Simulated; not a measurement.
All numbers below come from an electronic-structure code, DFT PBE, scalar-relativistic, plane waves, PAW. Settings: cutoff 420 eV, Γ-centred meshes spaced at most about 0.3 Å⁻¹, and about 0.25 Å⁻¹ or finer for metals (2π included), Gaussian smearing. No spin polarisation.

Each guess is relaxed in cell and atoms at zero pressure, on a coarse mesh first where it starts far from rest and then on a converged one. The steps can't lower the symmetry of the start, but it can rise. Energies are static (0 K, no zero-point motion).

Two unrelaxed guesses for ScSn3Se:

A.

Space group P4mm (No. 99). a = 4.654 Å, b = 4.654 Å, c = 5.887 Å, α = 90.00°, β = 90.00°, γ = 90.00°
```tsv
atom	site	symmetry	x	y	z
Sc	1a	4mm	0.0000	0.0000	0.9825
Sn	2c	2mm.	0.0000	0.5000	0.4995
Sn	1b	4mm	0.5000	0.5000	0.0993
Se	1b	4mm	0.5000	0.5000	0.6870
```

B.

Space group Pm-3m (No. 221). a = 5.101 Å, b = 5.101 Å, c = 5.101 Å, α = 90.00°, β = 90.00°, γ = 90.00°
```tsv
atom	site	symmetry	x	y	z
Sc	1a	m-3m	0.0000	0.0000	0.0000
Sn	3c	4/mm.m	0.0000	0.5000	0.5000
Se	1b	m-3m	0.5000	0.5000	0.5000
```

Question: Which guess leads to the lower structure, and by how much?

Answer: A ends lower, by 0.54 eV/atom. A: P4mm at 25.5 Å³/atom → P4mm at 29.4 Å³/atom; B: Pm-3m at 26.5 Å³/atom → Pm-3m (antiperovskite type) at 32.0 Å³/atom. Counting Sc or Sn atoms around Se (for each partner element, those within 1.25 times its shortest distance or 1.15 times the sum of covalent radii, where it is the nearest in units of that sum or under 1.3), the end of A has Se 5 and the end of B has Se 6. End of A. Conventional cell: a = 4.399 Å, c = 7.597 Å. Sc is surrounded by 8 Sn at 3.07–3.16 Å; Sn on a site of symmetry 2mm is surrounded by 2 Se at 3.02 Å, 2 Sc at 3.07 Å, 4 Sn at 3.11 Å and 2 Sn at 3.48 Å; Se has 1 Sn at 2.83 Å and 4 Sn at 3.02 Å; 1 more site not described. End of B. Conventional cell: a = 5.427 Å. Sc is surrounded by 12 Sn at 3.84 Å; Sn is surrounded by 2 Se at 2.71 Å, 4 Sc at 3.84 Å and 8 Sn at 3.84 Å; Se has 6 Sn at 2.71 Å.

Ends held by symmetry can be saddle points. Neither end is the lowest form computed: that has space group P-6m2 (No. 187) and lies 256 meV/atom below the better end. A magnetic state wasn't ruled out in cells without spin, among them P4mm, Pm-3m. Some types were kept out of the candidates beforehand, so the set may lack a known form.
